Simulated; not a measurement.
## zircon-structured LuPO4

Level of theory: DFT, PBE, scalar-relativistic, no spin polarisation; plane waves to 420 eV with PAW datasets, Γ-centred 6×6×6 mesh, 0.05 eV Gaussian smearing; PAW files: the program's generated set soft_2.

```
P Lu O
1.0
    -3.44114    3.44114    2.99860
     3.44114   -3.44114    2.99860
     3.44114    3.44114   -2.99860
P Lu O
2 2 8
Direct
  0.50000 0.50000 0.00000
  0.25000 0.75000 0.50000
  0.75000 0.25000 0.50000
  0.00000 0.00000 0.00000
  0.16114 0.33697 0.82417
  0.58886 0.91303 0.67583
  0.23720 0.91303 0.32417
  0.51280 0.33697 0.17583
  0.66303 0.83886 0.17583
  0.08697 0.76280 0.67583
  0.08697 0.41114 0.32417
  0.66303 0.48720 0.82417
```

The start was a prototype's sites filled with these elements; the Crystallography Open Database holds the compound in this structure.

Cell and atoms are those of this level's equilibrium.

The cell has space group I4_1/amd (read at 0.01 Å). In it the stress is 0.01, 0.01, -0.01, 0.00, 0.00, 0.00 GPa and the largest force component 0.000 eV/Å. Each change below starts from this cell, without further relaxation. Stress is in GPa, positive in compression, in the order xx, yy, zz, yz, xz, xy; energies are counted from the cell above.

Q: What happens when atom 9 (O) is moved by 0.12 Å along z?

A: The energy changes by 132.8 meV per cell, and the force on it along the shift is -2.153 eV/Å (−F/u = 17.94 eV/Å²). Stress: -1.16, 0.47, -1.22, 0.00, -1.99, 0.00. The gap on the mesh goes from 5.83 eV to 5.71 eV.
```tsv
atom	Fx (eV/Å)	Fy	Fz
P1	0.802	0.000	1.257
P2	-0.046	0.000	-0.012
Lu3	-0.012	0.000	0.052
Lu4	-0.063	0.000	0.075
O5	0.227	0.163	0.297
O6	-0.074	-0.068	0.065
O7	-0.074	0.068	0.065
O8	0.227	-0.163	0.297
O9	-1.143	0.000	-2.153
O10	-0.016	0.000	0.008
O11	0.114	0.000	0.173
O12	0.059	0.000	-0.124
```
In a harmonic crystal the energy would rise by −½F·u = ½ × 17.94 × 0.12² eV = 129.2 meV, which matches.

Q: What happens when atom 11 (O) is moved by 0.08 Å along y?

A: The energy changes by 18.7 meV per cell, and the force on it along the shift is -0.468 eV/Å (−F/u = 5.85 eV/Å²). Stress: -0.07, -0.02, -0.02, 0.29, -0.04, 0.29. The gap on the mesh goes from 5.83 eV to 5.81 eV.
```
atom  Fx (eV/Å)      Fy      Fz
  P1     -0.001  -0.047   0.000
  P2     -0.042   0.372  -0.032
 Lu3     -0.003   0.073   0.002
 Lu4      0.007  -0.043   0.000
  O5      0.060   0.065  -0.051
  O6      0.112   0.025   0.173
  O7     -0.107   0.024  -0.161
  O8     -0.058   0.061   0.046
  O9      0.001  -0.003   0.001
 O10     -0.006  -0.086  -0.001
 O11      0.037  -0.468   0.022
 O12      0.000   0.027   0.001
```
In a harmonic crystal the energy would rise by −½F·u = ½ × 5.85 × 0.08² eV = 18.7 meV, which matches.

Q: A single strain component, atoms carried along, gave the stress 0.02, 0.15, 0.07, -3.03, 0.00, 0.00. Which component, and about how large?

A: An engineering strain of 2 % in yz; the energy changes by 27.3 meV per cell.

Q: What stress follows from an engineering strain of -2 % in zz, atoms carried along?

A: 2.86, 2.86, 8.76, 0.00, 0.00, 0.00 GPa; the energy changes by 76.4 meV per cell. The gap on the mesh goes from 5.83 eV to 6.08 eV.
```
atom  Fx (eV/Å)      Fy      Fz
  P1      0.000   0.000   0.000
  P2      0.000   0.000   0.000
 Lu3      0.000   0.000   0.000
 Lu4      0.000   0.000   0.000
  O5      0.000  -0.262  -0.231
  O6      0.000   0.262   0.231
  O7      0.000  -0.262   0.231
  O8      0.000   0.262  -0.231
  O9      0.262   0.000   0.231
 O10      0.262   0.000  -0.231
 O11     -0.262   0.000  -0.231
 O12     -0.262   0.000   0.231
```
The change of the stress over the strain gives a clamped-atom stiffness of about 439 GPa for this component, a secant value that lies under the elastic constant in tension and over it in compression, by several per cent for each per cent of strain.
In a harmonic crystal the energy would rise by V(½Cε² − σ₀ε), with σ₀ the stress of the unstrained cell, = 77.6 meV, which matches.

Q: All atoms and the cell are disturbed at random:
```xyz
12
Lattice="-3.4762 3.4340 3.0795 3.4677 -3.3493 2.9725 3.4714 3.3445 -2.9824" Properties=species:S:1:pos:R:3 pbc="T T T"
P    -0.0930    0.0956    2.9301
P     3.5161   -0.0155    1.5836
Lu   -0.0402    3.4746    1.5891
Lu   -0.0857    0.0381    0.0102
O     3.4988    2.1638   -0.9847
O     3.5732    1.2102    2.4645
O     3.4822   -1.1152    2.5731
O     0.0723    1.2271    2.0326
O     1.2321    0.0948    4.0311
O     4.7133   -0.1504    0.5567
O     2.1548   -0.0521    0.4798
O     2.2299    3.4340    1.0013
```
Give the energy change, the stress and the forces.

A: 1575.1 meV per cell; stress -11.53, 13.39, -0.92, -7.53, -4.18, 1.04 GPa. The gap on the mesh goes from 5.83 eV to 5.13 eV.
```
atom  Fx (eV/Å)      Fy      Fz
  P1      3.388  -4.132   5.784
  P2     -2.280   1.113  -5.269
 Lu3     -0.776  -0.416   0.274
 Lu4      1.467  -0.537  -1.216
  O5     -0.592   1.196   0.759
  O6     -0.314   1.606   0.538
  O7     -0.320  -2.820   1.520
  O8     -0.476   3.179  -2.662
  O9     -2.450  -0.022  -1.688
 O10     -1.168   0.576   0.374
 O11      3.474   0.251   2.140
 O12      0.047   0.008  -0.554
```

Semilocal functionals underestimate band gaps, commonly by a third or more. For elements this heavy, spin–orbit coupling would shift levels and gaps; it isn't included here.

Timing: 6 timed runs behind this (PBE single point; inputs of 12 atoms) took 5.3 to 36 s of wall time each (median 29 s), on 4 threads of Arm Neoverse V2. Launch command: `dft run input.yaml --threads 4 --pin off --max-ram 8192MiB --backend cpu --events-out ev --progress --plain --runs-dir out`. The hosts were shared with other jobs. The program was a development build.
